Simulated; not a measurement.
Relaxed free-standing sheet of LuSI:

```
CELL_PARAMETERS angstrom
3.90626 0.00000 0.00000
-1.95313 3.38292 0.00000
0.00000 0.00000 32.00000
ATOMIC_POSITIONS crystal
Lu 0.00000 0.00000 0.50944
S 0.33333 0.66667 0.54979
I 0.33333 0.66667 0.44076
```

Theory: DFT PBE+D3(BJ), scalar-relativistic, plane waves, PAW. Plane waves to 420 eV, a k mesh through Γ of 9×9×1 on the computed 3-atom cell and Gaussian smearing (0.02 eV); no spin polarisation. The sheet is isolated along c (Coulomb cut-off).

Problem. What do its bands look like near the Fermi level?

Solution. Path Γ–M–K–Γ, 16 steps a segment, one row in 4; levels in eV from the Fermi level, bands counted among those of the PAW valence electrons:

```
k (1/Å)  point  band 22  band 23  band 24  band 25  band 26  band 27
  0.000      Γ    -2.08    -1.21    -1.21     2.70     3.03     3.03
  0.232           -1.98    -1.81    -1.39     2.50     3.10     3.15
  0.464           -2.27    -1.75    -1.74     1.70     3.05     3.35
  0.697           -2.33    -1.93    -1.60     1.26     3.09     3.88
  0.929      M    -2.40    -1.96    -1.56     1.21     3.14     4.15
  1.063           -2.47    -2.20    -1.52     1.27     3.25     4.01
  1.197           -2.79    -2.54    -1.46     1.35     3.44     3.84
  1.331           -3.20    -2.70    -1.42     1.39     3.34     4.05
  1.465      K    -3.32    -2.77    -1.40     1.40     3.24     4.16
  1.733           -2.96    -2.54    -1.46     1.33     3.36     4.07
  2.001           -2.31    -2.15    -1.66     1.59     3.14     3.42
  2.269           -2.00    -1.89    -1.47     2.39     3.08     3.16
  2.537      Γ    -2.08    -1.21    -1.21     2.70     3.03     3.03
```

Band gap: 2.43 eV.

Spin-orbit coupling is left out, which matters for the bands of heavy elements. The sheet is a generated trial structure of the 1H type, which may not exist.

Run time: the PBE+D3(BJ) single point behind this (3 atoms in its input) took 55 s of wall time on 2 threads of Arm Neoverse V1, with a peak memory of 0.77 GiB. The command was `dft run input.yaml --threads 2 --pin off --max-ram 5632MiB --backend cpu --events-out ev --progress --plain --runs-dir out`. The host was shared, and the program was a development build.
